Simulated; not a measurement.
Theory: DFT PBE, scalar-relativistic, plane waves, PAW. All cells share a 420 eV cutoff and Γ-centred k meshes spaced about 0.3 Å⁻¹ or finer (0.25 for metals, 2π included). No spin polarisation in the final relaxations.

Each of these unrelaxed guesses is relaxed in cell and atoms within its symmetry. A guess keeps its type if space group and coordination stay and the shape of the cell changes little (axis ratios within about 15 %, angles within 6°); the volume may change.

1. SnGeP6

Space group R3m:H (No. 160). a = 7.250 Å, b = 7.250 Å, c = 10.450 Å, α = 90.00°, β = 90.00°, γ = 120.00°
```
atom  site  symmetry       x       y       z
  Sn    3a        3m  0.3333  0.6667  0.4077
  Ge    3a        3m  0.3333  0.6667  0.8927
   P    9b        .m  0.1737  0.3473  0.1213
   P    9b        .m  0.0140  0.5070  0.2120
```

2. Cd3SnO

Space group P4mm (No. 99). a = 3.717 Å, b = 3.717 Å, c = 7.936 Å, α = 90.00°, β = 90.00°, γ = 90.00°
```json
{"atom": "Cd", "site": "1a", "symmetry": "4mm", "x": "0.0000", "y": "0.0000", "z": "0.1076"}
{"atom": "Cd", "site": "1b", "symmetry": "4mm", "x": "0.5000", "y": "0.5000", "z": "0.1998"}
{"atom": "Cd", "site": "1b", "symmetry": "4mm", "x": "0.5000", "y": "0.5000", "z": "0.4643"}
{"atom": "Sn", "site": "1a", "symmetry": "4mm", "x": "0.0000", "y": "0.0000", "z": "0.6115"}
{"atom": "O", "site": "1a", "symmetry": "4mm", "x": "0.0000", "y": "0.0000", "z": "0.4284"}
```

Q: Which guesses survive the relaxation?

A: Guess 1 keeps its type.

```
guess  kept  start group  end group  V start (Å³/atom)  V end  b/a and c/a, end over start  nearest neighbours start  nearest neighbours end
    1   yes          R3m        R3m               19.8   20.1                   1.00, 1.00         Ge 3, P 2/3, Sn 6       Ge 3, P 2/3, Sn 6
    2    no         P4mm       P4mm               21.9   20.9                   1.00, 1.56         Cd 1/5, O 1, Sn 1   Cd 4/12/13, O 5, Sn 1
```

Neighbours count within 15 % of an atom's shortest distance; end groups are read at 0.02 Å (0.05 Å in metals).

With atoms moved at random, SnGeP6 R3m came back. The Cd3SnO P4mm cell has imaginary phonons, to 27i cm⁻¹ on its k mesh, which in a cell without a gap can be an artefact.

In counts of neighbours, a slash parts the counts of unlike sites.

Time and hardware: 4 of the runs behind this (PBE cell relaxation; inputs of 5 to 8 atoms) took 33 s to 2.7 min of wall time each, on one thread of Intel Xeon Platinum 8259CL (Skylake/Cascade Lake). Launch command: `dft run input.yaml --threads 1 --pin off --max-ram 2560MiB --backend cpu --events-out ev --progress --plain --runs-dir out`. The hosts were shared with other jobs. The program was a development build.
